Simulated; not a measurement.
# Energy ranking of Pr₂F structures

Theory: DFT PBE, scalar-relativistic, plane waves, PAW, and for the lanthanide a 4f-in-core norm-conserving potential. All cells share a 660 eV cutoff and Γ-centred k meshes spaced at most about 0.3 Å⁻¹ (about 0.25 or finer for metals, 2π included). No spin polarisation.

Energies over the elements count from the elements' standard structures at the same level (F₂ as a molecule), with no fitted energy shifts.

All energies are static (0 K, no zero-point motion). Larger cells and other orderings weren't all tried, so the list isn't exhaustive. In P6/mmm at 30.0 Å³/atom, Fm-3m, P6/mmm at 26.0 Å³/atom, P6/mmm at 26.2 Å³/atom an odd number of valence electrons (the lanthanide is held trivalent, its 4f shell in the core) allows no gap without spin; another valence of the lanthanide, a larger cell or a magnetic state could open one.

Invented guesses were relaxed alike, and ends that match in structure were merged. ΔE counts from the first row. Coordination counts F atoms around Pr (those within 1.25 times the shortest such distance or 1.15 times the sum of covalent radii, 1.27 where that leaves under three; the shortest distance is added where it exceeds 1.18 times the sum of covalent radii). The ends were matched against large subsets of the Crystallography Open Database and the Materials Project, so a missing match doesn't prove that a structure is unreported.

| # | reached from | type and space group | atoms | Å³/atom | coordination | ΔE (meV/atom) | gap on mesh (eV) | in databases |
| --- | --- | --- | --- | --- | --- | --- | --- | --- |
| 1 | Pb2O type (Pn-3m) | cuprite, Pn-3m (No. 224) | 6 | 28.8 | Pr 2 | 0 | 0.00 | no match |
| 2 | random cell | P6/mmm (No. 191) | 3 | 30.0 | Pr 1 | 306 | 0.00 | no match |
| 3 | Ta2Co type (I4/mcm) | I4/mcm (No. 140) | 6 | 24.2 | Pr 4 | 352 | 0.00 | no match |
| 4 | Na2Te type (Fm-3m) | anti-fluorite, Fm-3m (No. 225) | 3 | 25.1 | Pr 4 | 747 | 0.00 | no match |
| 5 | random cell | P6/mmm (No. 191) | 3 | 26.0 | Pr 3 | 1301 | 0.00 | no match |
| 6 | ScSi2 type (P6/mmm) | P6/mmm (No. 191) | 3 | 26.2 | Pr 6 from 3.5 Å | 1571 | 0.00 | no match |
| 7 | NdPt2 type (Fd-3m) | Fd-3m (No. 227) | 6 | 32.3 | Pr 6 from 3.8 Å | 1606 | 0.00 | no match |

The lowest: Space group Pn-3m (No. 224), cubic, a = 5.571 Å. Pr is surrounded by 2 F at 2.41 Å and 12 Pr at 3.94 Å; F is surrounded by 4 Pr at 2.41 Å. Its energy over the elements is −1.69 eV/atom. It lies below the elements, which doesn't yet make it stable against other compounds or structures. An observed structure of this formula, if there is one, may be missing.

Space group Pn-3m:1 (No. 224). a = 5.571 Å, b = 5.571 Å, c = 5.571 Å, α = 90.00°, β = 90.00°, γ = 90.00°
```
atom  site  symmetry       x       y       z
  Pr    4b      .-3m  0.2500  0.2500  0.2500
   F    2a      -43m  0.0000  0.0000  0.0000
```

The second: Space group P6/mmm (No. 191), hexagonal, a = 3.604 Å, c = 7.998 Å. Pr has 1 F at 2.29 Å and 7 Pr at 3.41–3.60 Å; F has 2 Pr at 2.29 Å. Counting F atoms around Pr, the first has Pr 2 and the second has Pr 1. Cells relaxed within their symmetry can be saddle points.

```cif
data_structure
_symmetry_space_group_name_H-M 'P6/mmm'
_symmetry_Int_Tables_number 191
_cell_length_a 3.6039
_cell_length_b 3.6039
_cell_length_c 7.9985
_cell_angle_alpha 90.000
_cell_angle_beta 90.000
_cell_angle_gamma 120.000
_cell_volume 89.97
loop_
_atom_site_label
_atom_site_type_symbol
_atom_site_symmetry_multiplicity
_atom_site_Wyckoff_symbol
_atom_site_fract_x
_atom_site_fract_y
_atom_site_fract_z
_atom_site_occupancy
Pr1 Pr 2 e 0.00000 0.00000 0.78653 1
F1 F 1 b 0.00000 0.00000 0.50000 1
```

Some structure types and database cells were kept out of the candidates from the start, so a known form may be missing.

The lanthanide is trivalent by construction, without f bands, f moments or other valences. The reference runs of the other elements, and any phases without the lanthanide, used 420 eV, which shifts energies against them by under 10 meV/atom. The lanthanide's reference is the lowest of its hcp, dhcp and fcc cells.
